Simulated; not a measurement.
# Zr on a Yb site in YbNi2

Level of theory: PBEsol, no spin polarisation, scalar-relativistic; plane waves to 420 eV (PAW set soft_2), k-mesh 3×3×3.

The relaxed host crystal (no gap at this level of theory):

```
Yb Ni
1.0
     0.00000    3.49966    3.49966
     3.49966    0.00000    3.49966
     3.49966    3.49966    0.00000
Yb Ni
2 4
Direct
  0.75000 0.75000 0.75000
  0.50000 0.50000 0.50000
  0.12500 0.12500 0.12500
  0.62500 0.12500 0.12500
  0.12500 0.62500 0.12500
  0.12500 0.12500 0.62500
```

Supercell of 24 atoms, rows of the matrix [[-1,1,1],[-1,1,-1],[-1,-1,1]] times the cell vectors; Zr on a Yb site at (0.750, 0.750, 0.750) in fractions of the cell above. Atoms are relaxed at the host's cell, from a start shaken by 0.03 Å near the defect. The cell loses 1 of its 8 Yb, so this is a heavily doped crystal.

Problem. How does the lattice relax around the defect?

Solution. Distances from the Zr atom (Å), by shell of the perfect crystal:

```csv
shell,perfect crystal,"relaxed, charge 0"
12 Ni,2.90,2.86
4 Yb,3.03,3.05
```

| charge | gap of the cell on the mesh (eV) |
| --- | --- |
| 0 | 0.00 |

Formation energy of the neutral defect: -0.54 eV, taking atoms from and to the elements' standard states (no corrections for gases), so it belongs to those chemical potentials alone.

A negative value doesn't mean that the atoms enter by themselves: with the elements as reservoirs, compounds of them would form first.

Caveats: 4f shell without a U, which puts 4f levels too near the Fermi level; a metal with Cr, Mn, Fe, Co or Ni was run without spin, and may be magnetic; small supercell, so energies and levels can be off by tenths of an eV; one random start near the defect, so other minima are possible.

Wall-clock times, where recorded: PBEsol single point (24 atoms), 8.8 s; PBEsol cell relaxation (6 atoms), 11 s; PBEsol relaxation (24 atoms), 4 min. They ran on 8 threads of Arm Neoverse V2. Launch command: `dft run input.yaml --threads 8 --pin off --max-ram 14336MiB --backend cpu --events-out ev --progress --plain --runs-dir out`. This isn't a like-for-like benchmark. The machines were shared, so the times are rough. The program was a development build.
